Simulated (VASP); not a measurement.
# A VASP 6.6.1 single-point calculation on Mg2Ge

INCAR

```
LCHARG = .FALSE.
LREAL = .FALSE.
ISMEAR = -1
GGA = PE
LASPH = .TRUE.
SIGMA = 0.02
EDIFF = 1E-7
NELM = 120
NSW = 0
PREC = Accurate
BMIX = 2
ENCUT = 520
NBANDS = 16
ISIF = 2
IBRION = -1
LWAVE = .FALSE.
```

KPOINTS

```
KPOINTS created by Atomic Simulation Environment
0
Gamma
8 8 8
0 0 0
```

POSCAR

```
Ge Mg
 1.0000000000000000
     0.0000000000000000    3.1831012374999998    3.1512702252000002
     3.1831012374999998    0.0000000000000000    3.1512702252000002
     3.1831012374999998    3.1831012374999998    0.0000000000000000
 Ge  Mg
   1   2
Cartesian
  0.0000000000000000  0.0000000000000000  0.0000000000000000
  1.5915506187499997  1.5915506187499997  1.5756351126000001
  4.7746518562499984  4.7746518562499984  4.7269053377999999
```

The recommended PBE PAW datasets give the neutral cell 18 valence electrons.

Command

```
mpirun -np 1 vasp_std
```

OSZICAR

```
N       E                     dE             d eps       ncg     rms          rms(c)
DAV:   1     0.846630385264E+02    0.84663E+02   -0.87431E+03  2056   0.185E+03
DAV:   2     0.264410064599E+01   -0.82019E+02   -0.78611E+02  2072   0.418E+02
DAV:   3    -0.850009181000E+01   -0.11144E+02   -0.11102E+02  2400   0.898E+01
DAV:   4    -0.881613073332E+01   -0.31604E+00   -0.31601E+00  2280   0.154E+01
DAV:   5    -0.882287731080E+01   -0.67466E-02   -0.67464E-02  2504   0.250E+00    0.328E+00
DAV:   6    -0.854564636631E+01    0.27723E+00   -0.14923E-01  2352   0.217E+00    0.212E+00
DAV:   7    -0.834113194015E+01    0.20451E+00   -0.50597E-01  2288   0.317E+00    0.539E-01
DAV:   8    -0.834407584708E+01   -0.29439E-02   -0.44810E-02  2416   0.227E+00    0.203E-01
DAV:   9    -0.834484668503E+01   -0.77084E-03   -0.83705E-04  2288   0.233E-01    0.882E-02
DAV:  10    -0.834480740101E+01    0.39284E-04   -0.90780E-04  2408   0.495E-01    0.493E-02
DAV:  11    -0.834494314586E+01   -0.13574E-03   -0.22433E-04  2000   0.121E-01    0.230E-02
DAV:  12    -0.834494164681E+01    0.14991E-05   -0.27217E-05  2320   0.443E-02    0.252E-02
DAV:  13    -0.834493715697E+01    0.44898E-05   -0.15490E-05  2408   0.532E-02    0.366E-03
DAV:  14    -0.834493667017E+01    0.48680E-06   -0.39057E-07  2392   0.940E-03    0.267E-03
DAV:  15    -0.834493581923E+01    0.85094E-06   -0.95832E-07  1784   0.165E-02    0.102E-03
DAV:  16    -0.834493582333E+01   -0.41018E-08   -0.18516E-08  1216   0.200E-03
   1 F= -.83449358E+01 E0= -.83448885E+01  d E =-.946263E-04
```

From OUTCAR

```
k-points           NKPTS =     59   k-points in BZ     NKDIM =     59   number of bands    NBANDS=     16

   NELECT =      18.0000    total number of electrons

   dimension x,y,z NGX =    36 NGY =   36 NGZ =   36
   dimension x,y,z NGXF=    72 NGYF=   72 NGZF=   72

  energy-cutoff  :      520.00
  volume of cell :       63.86
      direct lattice vectors                 reciprocal lattice vectors
     0.000000000  3.183101237  3.151270225    -0.157079515  0.157079515  0.158666177
     3.183101237  0.000000000  3.151270225     0.157079515 -0.157079515  0.158666177
     3.183101237  3.183101237  0.000000000     0.157079515  0.157079515 -0.158666177

 k-points in reciprocal lattice and weights: KPOINTS created by Atomic Simulation Env
   0.00000000  0.00000000  0.00000000       0.002
   0.12500000  0.00000000  0.00000000       0.016
   0.25000000  0.00000000  0.00000000       0.016
   0.37500000  0.00000000  0.00000000       0.016
   0.50000000  0.00000000  0.00000000       0.008
   0.12500000  0.12500000  0.00000000       0.004
   0.25000000  0.12500000  0.00000000       0.016
   0.37500000  0.12500000  0.00000000       0.016
   ...

 E-fermi :   3.7034

 k-point     1 :       0.0000    0.0000    0.0000
  band No.  band energies     occupation
      1     -20.0485      2.00000
      2     -20.0467      2.00000
      3     -20.0467      2.00000
      4     -20.0294      2.00000
      5     -20.0274      2.00000
      6      -6.1874      2.00000
      7       3.6229      1.96497
      8       3.6229      1.96496
      9       3.6680      1.70998
     10       4.7819      0.00000
     11       6.4588      0.00000
     12       6.5183      0.00000
     13       6.5183      0.00000
     14       9.7132      0.00000
     15       9.8429      0.00000
     16       9.9528      0.00000

 k-point     2 :       0.1250    0.0000    0.0000
  band No.  band energies     occupation
      1     -20.0483      2.00000
      2     -20.0467      2.00000
      3     -20.0466      2.00000
      4     -20.0294      2.00000
      5     -20.0274      2.00000
      6      -6.0553      2.00000
      7       2.2946      2.00000
      8       3.4606      1.99999
      9       3.4980      1.99993
     10       5.3663      0.00000
     11       6.7579      0.00000
     12       6.7945      0.00000
     13       7.0039      0.00000
     14       8.9291      0.00000
     15       9.0286      0.00000
     16      10.2316      0.00000

 k-point     3 :       0.2500    0.0000    0.0000
  band No.  band energies     occupation
      1     -20.0481      2.00000
      2     -20.0464      2.00000
      3     -20.0461      2.00000
      4     -20.0293      2.00000
      5     -20.0273      2.00000
      6      -5.6853      2.00000
      7       0.6146      2.00000
      8       3.1631      2.00000
      9       3.2150      2.00000
     10       5.1161      0.00000
     11       6.9111      0.00000
     12       6.9483      0.00000
     13       8.5063      0.00000
     14       8.9499      0.00000
     15       8.9581      0.00000
     16       9.6397      0.00000

 ...

  Total        0.5884514      0.5884514      0.9501698      0.0000000     -0.0000000     -0.0000000
  in kB       14.7640205     14.7640205     23.8393966      0.0000000     -0.0000000     -0.0000000
  external PRESSURE =      17.7891459 kB  Pullay stress =       0.0000000 kB

 POSITION                                       TOTAL-FORCE (eV/Angst)
 -----------------------------------------------------------------------------------
      0.00000      0.00000      0.00000         0.000000     -0.000000      0.000000
      1.59155      1.59155      1.57564        -0.000000     -0.000000      0.000000
      4.77465      4.77465      4.72691         0.000000      0.000000     -0.000000
 -----------------------------------------------------------------------------------
    total drift:                               -0.000000      0.000000      0.000000

  FREE ENERGIE OF THE ION-ELECTRON SYSTEM (eV)
  ---------------------------------------------------
  free  energy   TOTEN  =        -8.3449358233 eV

  energy  without entropy=       -8.3448411970  energy(sigma->0) =       -8.34488851
```

It converged. Results: gap between bands v and c on the k mesh 0.07 eV; least direct gap on the k mesh 1.11 eV; pressure 1.8 GPa. Band v is the last that the valence electrons fill when counted band by band, and c is the next.

On sound settings PBE gives a gap of 0.07 eV on its mesh and a pressure of 1.8 GPa for the intended cell.

The run took about 67 s on one core of a shared host (Intel Xeon Platinum 8488C) and held 0.23 GiB at most.
